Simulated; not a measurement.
BeSe (zincblende): gap against strain (uniaxial along x, other directions held)

BeSe built on the zincblende prototype, relaxed with r2SCAN in a plane-wave code, then strained (uniaxial along x, other directions held; changes of length per length, axes as in the cell below) with the atoms relaxed again within the symmetry that is left. The symmetry is F-43m (No. 216, cubic); a = 5.162 Å in the conventional setting, 17.19 Å³ an atom. Be is surrounded by 4 Se at 2.24 Å; Se is surrounded by 4 Be at 2.24 Å. Spin-unpolarised throughout; all numbers are computed.

```xyz
2
Lattice="0.0000 2.5810 2.5810 2.5810 0.0000 2.5810 2.5810 2.5810 0.0000" Properties=species:S:1:pos:R:3 pbc="T T T"
Be    0.0000    0.0000    0.0000
Se    1.2905    1.2905    1.2905
```

Gaps are the least over each mesh (PBE 8×8×8, r2SCAN 8×8×8, HSE06 6×6×6 when unstrained) and the special points, which keep their unstrained names; stress is the change from the unstrained cell, compression positive.

```csv
strain (%),"gap, PBE (eV)","gap, r2SCAN (eV)","gap, HSE06 (eV)","edges, HSE06","stress along the strain, r2SCAN (GPa)","energy rise, r2SCAN (meV/atom)"
-0.5,2.604,3.072,3.436,Γ → X,+0.68,0.2
0.0,2.656,3.125,3.489,Γ → X,0.00,0.0
+1.03,2.636,3.103,3.468,Γ → X,-1.37,0.8
+2.5,2.608,3.072,3.440,Γ → X,-3.27,4.4
+4.02,2.580,3.042,3.411,Γ → X,-5.17,11.3
```

**Question.** Estimate the row for a strain of -4.0 %.

**Answer.**
```csv
strain (%),"gap, PBE (eV)","gap, r2SCAN (eV)","gap, HSE06 (eV)","edges, HSE06","stress along the strain, r2SCAN (GPa)","energy rise, r2SCAN (meV/atom)"
-4.0,2.240,2.697,3.057,Γ → X,+5.64,11.9
```

Between zero and the nearest strains the slope of the HSE06 gap against strain is +0.106 eV per percent for negative and -0.020 for positive strain; it falls either way, as happens when edge states split or other valleys take over.

Spin-orbit coupling is left out.

The meshes of the hybrids are coarse, so their gaps aren't converged to the digits shown.

Wall-clock times with 2 atoms in the input: PBE single point (6 runs), 0.57 to 4.6 s each; r2SCAN single point (6 runs), 1.3 to 10 s each; HSE06 single point (6 runs), 16 s to 2.2 min each. They ran on 2 to 4 threads of Arm Neoverse N1 (where recorded). Launch command of the longest: `dft run input.yaml --threads 2 --pin off --max-ram 2211MiB --backend cpu --events-out ev --progress --plain --runs-dir out`. The times give a sense of scale, and aren't a controlled comparison. Some hosts were shared with other jobs. The program was a development build.
